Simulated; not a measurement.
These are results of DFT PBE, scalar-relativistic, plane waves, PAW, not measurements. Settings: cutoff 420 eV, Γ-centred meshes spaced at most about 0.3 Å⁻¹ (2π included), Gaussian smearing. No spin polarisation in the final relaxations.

Temperature and zero-point effects are left out.

Two forms of AlB₃As₄ were relaxed alike.

1.

```cif
data_structure
_symmetry_space_group_name_H-M 'I-42m'
_symmetry_Int_Tables_number 121
_cell_length_a 5.0649
_cell_length_b 5.0649
_cell_length_c 10.0558
_cell_angle_alpha 90.000
_cell_angle_beta 90.000
_cell_angle_gamma 90.000
_cell_volume 257.97
loop_
_atom_site_label
_atom_site_type_symbol
_atom_site_symmetry_multiplicity
_atom_site_Wyckoff_symbol
_atom_site_fract_x
_atom_site_fract_y
_atom_site_fract_z
_atom_site_occupancy
Al1 Al 2 b 0.50000 0.50000 0.00000 1
B1 B 4 d 0.00000 0.50000 0.25000 1
B2 B 2 a 0.00000 0.00000 0.00000 1
As1 As 8 i 0.22533 0.77467 0.13347 1
```

2.

```cif
data_structure
_symmetry_space_group_name_H-M 'P-43m'
_symmetry_Int_Tables_number 215
_cell_length_a 5.0665
_cell_length_b 5.0665
_cell_length_c 5.0665
_cell_angle_alpha 90.000
_cell_angle_beta 90.000
_cell_angle_gamma 90.000
_cell_volume 130.05
loop_
_atom_site_label
_atom_site_type_symbol
_atom_site_symmetry_multiplicity
_atom_site_Wyckoff_symbol
_atom_site_fract_x
_atom_site_fract_y
_atom_site_fract_z
_atom_site_occupancy
Al1 Al 1 a 0.00000 0.00000 0.00000 1
B1 B 3 c 0.00000 0.50000 0.50000 1
As1 As 4 e 0.26641 0.26641 0.73359 1
```

Problem. Which would you expect to be lower, and how large is the difference?

Solution. Cell 1 is lower, by 52 meV/atom. Cell 1 has Al and B ordered on zinc blende sites, space group I-42m (No. 121), 16.1 Å³/atom and a gap of 0.87 eV on its mesh; cell 2 has Al and B ordered on zinc blende sites, space group P-43m (No. 215), 16.3 Å³/atom and a gap of 0.84 eV. Counting As atoms around Al and B (those within 1.25 times the shortest such distance or 1.15 times the sum of covalent radii), cell 1 and cell 2 both have Al 4, B 4. Both come from invented guesses. A third cell relaxed alike, in P-4m2, lies 14 meV/atom below the lower of the two.

Kohn–Sham gaps at this level usually fall short of measured ones. Cells relaxed within their symmetry can be saddle points.

Cost: 3 of the runs behind this (PBE cell relaxation; inputs of 8 atoms) needed 13 to 50 s of wall time each, on one thread of AMD EPYC 9R45 (Zen 5). Launch command: `dft run input.yaml --threads 1 --pin off --max-ram 2560MiB --backend cpu --events-out ev --progress --plain --runs-dir out`. The hosts were shared with other jobs. The program was a development build.
